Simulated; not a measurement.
**Energy ranking of La3NO2 structures**

These are results of DFT PBE, scalar-relativistic, plane waves, PAW, not measurements. Settings: cutoff 420 eV, Γ-centred meshes spaced at most about 0.3 Å⁻¹, and about 0.25 Å⁻¹ or finer for metals (2π included), Gaussian smearing. No spin polarisation.

The zero of energy is the elements' standard structures at the same level (N₂, O₂ as molecules); no fitted shifts are applied.

All energies are static (0 K, no zero-point motion). The comparison covers the computed candidates alone. The k mesh leaves some 4 meV/atom of noise in the energy of each metallic cell.

Invented guesses were relaxed alike, and ends that match in structure were merged. ΔE counts from the first row. Coordination counts N or O atoms around La (for each partner element, those within 1.25 times its shortest distance or 1.15 times the sum of covalent radii, where it is the nearest in units of that sum or under 1.3; a slash parts the counts of unlike sites). The ends were matched against large subsets of the Crystallography Open Database and the Materials Project, so a missing match doesn't prove that a structure is unreported.

```tsv
#	reached from	type and space group	atoms	Å³/atom	coordination	ΔE (meV/atom)	gap on mesh (eV)	in databases
1	NaCe2Se3 type (Immm)	Immm (No. 71)	6	17.7	La 6	0	0.00	no match
2	NaLa2Se3 type (P-3m1)	P-3m1 (No. 164)	6	17.7	La 6	8	0.00	no match
3	a cell proposed by chemical analogy	I4/mmm (No. 139)	6	17.7	La 6	20	0.00	no match
4	Li2BiO3 type (Cmmm)	Cmmm (No. 65)	6	19.4	La 5/6	92	0.00	no match
5	a cell proposed by chemical analogy	P-3m1 (No. 164)	6	20.4	La 4/6	98	0.00	no match
```

The lowest: Space group Immm (No. 71), orthorhombic, a = 3.680 Å, b = 5.209 Å, c = 11.056 Å. La on a site of symmetry mmm has 4 O at 2.58 Å and 2 N at 2.60 Å; La on a site of symmetry mm2 is surrounded by 2 N at 2.58 Å and 4 O at 2.60–2.65 Å; N is surrounded by 6 La at 2.58–2.60 Å; O is surrounded by 6 La at 2.58–2.65 Å. Its energy over the elements is −2.37 eV/atom. It lies below the elements, which doesn't yet make it stable against other compounds or structures. An observed structure of this formula, if there is one, may be missing.

```
CELL_PARAMETERS angstrom
-1.84000 2.60462 5.52807
1.84000 -2.60462 5.52807
1.84000 2.60462 -5.52807
ATOMIC_POSITIONS crystal
La 0.50000 0.00000 0.50000
La 0.16323 0.66323 0.50000
La 0.83677 0.33677 0.50000
N 0.00000 0.00000 0.00000
O 0.66395 0.66395 0.00000
O 0.33605 0.33605 0.00000
```

The second: Space group P-3m1 (No. 164), trigonal, a = 3.686 Å, c = 9.015 Å. La on a site of symmetry 3m has 3 N at 2.59 Å and 3 O at 2.67 Å; La on a site of symmetry -3m has 6 O at 2.56 Å; around N lie 6 La at 2.59 Å; O has 6 La at 2.56–2.67 Å. Counting N or O atoms around La, the first and the second both have La 6. Cells relaxed within their symmetry can be saddle points.

```xyz
6
Lattice="3.6858 0.0000 0.0000 -1.8429 3.1920 0.0000 0.0000 0.0000 9.0147" Properties=species:S:1:pos:R:3 pbc="T T T"
La    0.0000    2.1280    1.4714
La    1.8429    1.0640    7.5433
La    0.0000    0.0000    4.5073
N     0.0000    0.0000    0.0000
O     0.0000    2.1280    5.9279
O     1.8429    1.0640    3.0868
```

Some candidate types were left out of the draw beforehand, so a known form may be missing.
